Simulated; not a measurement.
Theory: DFT PBE, scalar-relativistic, plane waves, PAW. All cells share a 420 eV cutoff and Γ-centred k meshes spaced at most about 0.3 Å⁻¹ (about 0.25 or finer for metals, 2π included). No spin polarisation.

These are static total energies at zero pressure.

Problem. Order these relaxed structures of Si3Ge2Pt by energy, lowest first, with the energy over the lowest of them.
A.

Space group Cmmm (No. 65). a = 5.417 Å, b = 9.699 Å, c = 4.655 Å, α = 90.00°, β = 90.00°, γ = 90.00°
```json
{"atom": "Si", "site": "4i", "symmetry": "m2m", "x": "0.0000", "y": "0.2490", "z": "0.0000"}
{"atom": "Si", "site": "2a", "symmetry": "mmm", "x": "0.0000", "y": "0.0000", "z": "0.0000"}
{"atom": "Ge", "site": "4h", "symmetry": "2mm", "x": "0.7566", "y": "0.0000", "z": "0.5000"}
{"atom": "Pt", "site": "2b", "symmetry": "mmm", "x": "0.5000", "y": "0.0000", "z": "0.0000"}
```

B.

Space group P6/mmm (No. 191). a = 4.776 Å, b = 4.776 Å, c = 5.571 Å, α = 90.00°, β = 90.00°, γ = 120.00°
```tsv
atom	site	symmetry	x	y	z
Si	3g	mmm	0.5000	0.0000	0.5000
Ge	2c	-6m2	0.3333	0.6667	0.0000
Pt	1a	6/mmm	0.0000	0.0000	0.0000
```

C.

Space group P4/mmm (No. 123). a = 3.574 Å, b = 3.574 Å, c = 9.724 Å, α = 90.00°, β = 90.00°, γ = 90.00°
```csv
atom,site,symmetry,x,y,z
Si,1a,4/mmm,0.0000,0.0000,0.0000
Si,2h,4mm,0.5000,0.5000,0.7538
Ge,1b,4/mmm,0.0000,0.0000,0.5000
Ge,1d,4/mmm,0.5000,0.5000,0.5000
Pt,1c,4/mmm,0.5000,0.5000,0.0000
```

D.

Space group P6/mmm (No. 191). a = 4.777 Å, b = 4.777 Å, c = 9.054 Å, α = 90.00°, β = 90.00°, γ = 120.00°
| atom | site | symmetry | x | y | z |
| --- | --- | --- | --- | --- | --- |
| Si | 2e | 6mm | 0.0000 | 0.0000 | 0.7601 |
| Si | 1a | 6/mmm | 0.0000 | 0.0000 | 0.0000 |
| Ge | 2d | -6m2 | 0.3333 | 0.6667 | 0.5000 |
| Pt | 1b | 6/mmm | 0.0000 | 0.0000 | 0.5000 |

Solution. A (0 meV/atom), B (60 meV/atom), C (112 meV/atom), D (502 meV/atom). A holds Si–Si units of three or more atoms (shortest 2.41 Å) and Ge–Ge chains (shortest 2.64 Å); B holds Si–Si nets (shortest 2.39 Å); C holds Ge–Ge nets (shortest 2.53 Å); D holds Si–Si units of three or more atoms (shortest 2.17 Å). All come from invented guesses. The lowest form computed isn't among them: it has space group P6_3/mmc (No. 194), 17.4 Å³/atom and lies 0.35 eV/atom below the best shown. Even the lowest of the cells shown lies +0.43 eV/atom against the elements.

These runs have no spin–orbit coupling, which can matter for Pt. Cells relaxed within their symmetry can be saddle points. Some candidate types were left out of the draw beforehand, so a known form may be missing.
